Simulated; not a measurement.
Input

```yaml
crystal:
  lattice:
    - [3.2994968768, 0.0, 0.0]
    - [0.0, 3.2994968768, 0.0]
    - [0.0, 0.0, 3.2994968768]
  atoms:
    - { symbol: Na, position: [0.0, 0.0, 0.0] }
hamiltonian:
  xc: lda
  pseudopotentials:
    kind: paw_fr
    paw:
      Na: "pseudopotentials/Na.paw"
basis:
  ecutwfc: 420
  fft_grid_basis: typed
kpoints:
  mp_grid: { grid: [10, 10, 10], shift: [0, 0, 0] }
magnetization:
  noncollinear: true
  spin_orbit: true
scf:
  occupations: { method: fermi_dirac, width: 0.1 }
```

Terminal output

```
Warning: the record states the generating functional pbe (its physics header spells it `PBE`), which answers neither for hamiltonian.xc's functional nor for the lda family's — results may be inconsistent (PPs are generated against a specific XC)
Engine: dft, x86_64-unknown-linux-gnu
Pseudopotentials: kind: paw_fr
Pseudopotential: Na, paw_fr, valence charge 9, recommended cutoff 420 eV (normal) 
Functional definition: SPW92
  exchange = slater_x
  correlation = pw_c
non-collinear run that drives no moment, with spin-orbit: no starting moment large enough to seed its density (crystal.atoms[].spin), no starting occupations that ask for one, no magnetisation constraint and no magnetic field, so the semilocal B_xc is pinned to zero
Crystal: 1 atoms, lattice volume = 35.921 Å³
Basis set: ecut = 420 eV, 739 PW (Γ)
Bands: 18, of which v1, the nominal top of the filled ones, is band 9 counted from 1 (8 counted from 0)
Symmetry: 48 space group operations + 48 with time reversal
Magnetic group: BNS 221.93 (UNI 1595), of the structure as read, at distance tolerance 3.3e-5 Å
k-points: 56 of 1000
Projection manifold: j_resolved (fully-relativistic pseudo-atomic orbitals)
Non-local potential: Na, projectors of the file, l = 0: 3, l = 1: 4, l = 2: 2
PAW form: soft (Blöchl's): semilocal exchange-correlation on the pseudo side does not see the compensation charge
PAW frozen core: Na, regenerated for the run's functional, and the local potential with it (the file was generated under x = pbe(κ = 0.804, μ = 0.2195149727645171), c = pbe(β = 0.06672455060314922))
PAW one-centre angular grid: Na, 110 points (default); XC on 64 Gauss nodes
Initial density: superposition of atomic densities (chi_scale 0.1, normalization cell)
Initial wavefunctions: pseudopotential atomic-orbital guess
Functional: x = slater, c = lda
SCF iter   1: F=—  HF=-1466.529858 eV  |F-HF|=—  |Δ(HF+E_count)|=         —  Δρ=8.76e-3  dr2=2.66e-2  dr2_m=0.00e0 (ungated)  ethr=3.10e-3  |M|=0.00e0 ∫|m|=0.00e0 μB  |m|>n=0.0e0 m-floor=0.0e0 τ_xc=0.0e0  β_m=0.30  ⟨swp⟩=5.2  Hψ=2468  notcnv=0  defer=12
SCF iter   2: F=—  HF=-1466.521453 eV  |F-HF|=—  |Δ(HF+E_count)|=   8.41e-3  Δρ=5.41e-3  dr2=1.44e-2  dr2_m=0.00e0 (ungated)  ethr=2.95e-4  |M|=0.00e0 ∫|m|=0.00e0 μB  |m|>n=0.0e0 m-floor=0.0e0 τ_xc=0.0e0  β_m=0.55  ⟨swp⟩=1.2  Hψ=739  notcnv=0  defer=32
SCF iter   3: F=—  HF=-1466.514944 eV  |F-HF|=—  |Δ(HF+E_count)|=   6.51e-3  Δρ=1.26e-3  dr2=8.90e-4  dr2_m=0.00e0 (ungated)  ethr=1.60e-4  |M|=0.00e0 ∫|m|=0.00e0 μB  |m|>n=0.0e0 m-floor=0.0e0 τ_xc=0.0e0  β_m=0.75  ⟨swp⟩=2.0  Hψ=771  notcnv=0  defer=34
SCF iter   4: F=—  HF=-1466.514617 eV  |F-HF|=—  |Δ(HF+E_count)|=   3.27e-4  Δρ=1.05e-4  dr2=1.92e-6  dr2_m=0.00e0 (ungated)  ethr=9.89e-6  |M|=0.00e0 ∫|m|=0.00e0 μB  |m|>n=0.0e0 m-floor=0.0e0 τ_xc=0.0e0  β_m=0.80  ⟨swp⟩=1.9  Hψ=553  notcnv=0  defer=34
SCF iter   5: F=—  HF=-1466.514616 eV  |F-HF|=—  |Δ(HF+E_count)|=   1.44e-6  Δρ=5.40e-6  dr2=3.81e-9  dr2_m=0.00e0 (ungated)  ethr=1.11e-9  |M|=0.00e0 ∫|m|=0.00e0 μB  |m|>n=0.0e0 m-floor=0.0e0 τ_xc=0.0e0  β_m=0.90  ⟨swp⟩=3.0  Hψ=1217  notcnv=0
SCF iter   6: F=-1466.514616 eV  HF=-1466.514616 eV  |F-HF|=3.45e-10  |Δ(HF+E_count)|=   1.01e-8  Δρ=1.13e-6  dr2=2.37e-10  dr2_m=0.00e0 (ungated)  ethr=4.23e-11  |M|=0.00e0 ∫|m|=0.00e0 μB  |m|>n=0.0e0 m-floor=0.0e0 τ_xc=0.0e0  ⟨swp⟩=1.0  Hψ=1411  notcnv=0
SCF 1 converged in 6 iterations: F = -1466.514616 eV  dr2 = 2.37e-10
SCF converged after 6 iterations
Magnetization: |M| = 0.0000 μB,  M = (+0.0000, +0.0000, +0.0000) μB
Absolute magnetization: 0.0000 μB (∫|m|)
  site 0: m = (+0.0000, +0.0000, +0.0000) μB, |m| = 0.0000 μB  (R = 1.36 Å)
Free energy (F): -1466.514616 eV
Harris-Foulkes:  -1466.514616 eV  (|F-HF|=3.45e-10)
Internal energy: -1466.499356 eV  (E = F + TS)
E sigma→0 (E₀):  -1466.506986 eV
Entropy (-TS):   -0.015260 eV (-15.260 meV/atom)
Fermi energy:    1.775298 eV
--- Per-component energies (eV) ---
  E_band       = -241.957880
  E_kinetic    = 120.136557
  E_local      = -1450.069503  (includes V_loc(G=0)·N_el)
  E_nonlocal   = 116.651176
  E_hartree    = 530.179861
  E_xc         = -37.358451
  E_vxc        = -48.609255  (∫ρ·V_xc dr)
  E_paw        = -244.688058  (= ΣΔE_a)
  E_vpaw       = -40.427251  (= ΣTr[D̂ρ^β])
  E_aug_tail   = -0.000016  (compensation charges beyond the density's cutoff)
  E_ewald      = -501.491959
  E_core_change = 0.141037  (= ΣΔE_core)
  E_smearing   = -0.015260  (= −TS)
  E_closure    = 0.000000  (closes the sum)
  Σ components = -1466.514616   (vs F -1466.514616, Δ=0.00e0)
```

Command:

```sh
dft run input.yaml --threads 2 --pin off --max-ram 5120MiB --backend cpu --events-out ev --progress --plain --runs-dir out
```

On 2 threads of Intel(R) Xeon(R) Platinum 8259CL CPU @ 2.50GHz (Skylake/Cascade Lake) (shared host) this took about 1.4 s of wall time and 2.5 s of CPU time.
